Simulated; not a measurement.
Method: DFT PBE, scalar-relativistic, plane waves, PAW. Settings: cutoff 420 eV, Γ-centred meshes spaced at most about 0.3 Å⁻¹, and about 0.25 Å⁻¹ or finer for metals (2π included), Gaussian smearing. No spin polarisation.

All energies are static (0 K, no zero-point motion).

Compare these two cells of Si2As, each relaxed at this level.

A.

```cif
data_structure
_symmetry_space_group_name_H-M 'I4_1/amd:1'
_symmetry_Int_Tables_number 141
_cell_length_a 4.8342
_cell_length_b 4.8342
_cell_length_c 8.7289
_cell_angle_alpha 90.000
_cell_angle_beta 90.000
_cell_angle_gamma 90.000
_cell_volume 203.99
loop_
_atom_site_label
_atom_site_type_symbol
_atom_site_symmetry_multiplicity
_atom_site_Wyckoff_symbol
_atom_site_fract_x
_atom_site_fract_y
_atom_site_fract_z
_atom_site_occupancy
Si1 Si 8 e 0.00000 0.50000 0.10570 1
As1 As 4 b 0.50000 0.00000 0.25000 1
```

B.

```cif
data_structure
_symmetry_space_group_name_H-M 'Pnnm'
_symmetry_Int_Tables_number 58
_cell_length_a 5.1456
_cell_length_b 6.4656
_cell_length_c 3.4814
_cell_angle_alpha 90.000
_cell_angle_beta 90.000
_cell_angle_gamma 90.000
_cell_volume 115.82
loop_
_atom_site_label
_atom_site_type_symbol
_atom_site_symmetry_multiplicity
_atom_site_Wyckoff_symbol
_atom_site_fract_x
_atom_site_fract_y
_atom_site_fract_z
_atom_site_occupancy
Si1 Si 4 g 0.17026 0.37676 0.00000 1
As1 As 2 a 0.00000 0.00000 0.00000 1
```

Question: Which is lower in energy, and by how much?

Answer: A is lower, by 206 meV/atom. A has space group I4_1/amd (No. 141), 17.0 Å³/atom and no gap on its mesh; B has the anti-marcasite type, space group Pnnm (No. 58), 19.3 Å³/atom and no gap. Counting As atoms around Si (those within 1.25 times the shortest such distance or 1.15 times the sum of covalent radii; a plus sign parts nearer from farther groups), A has Si 2+1 and B has Si 3. A holds Si–Si bonds in all directions (shortest 2.44 Å); B holds Si–Si pairs (shortest 2.37 Å). The denser one is the lower, and pressure would at first widen the difference. Even the lower one lies +0.25 eV/atom against the reference forms of the elements (uncorrected), so neither is stable at this level. In A, Si has 3 Si at 2.44–2.52 Å, 2 As at 2.59 Å and 1 As at 3.10 Å; As has 4 Si at 2.59 Å. In B, Si is surrounded by 1 Si at 2.37 Å and 3 As at 2.56–2.59 Å; As is surrounded by 6 Si at 2.56–2.59 Å. Both come from invented guesses.

Cells relaxed within their symmetry can be saddle points.
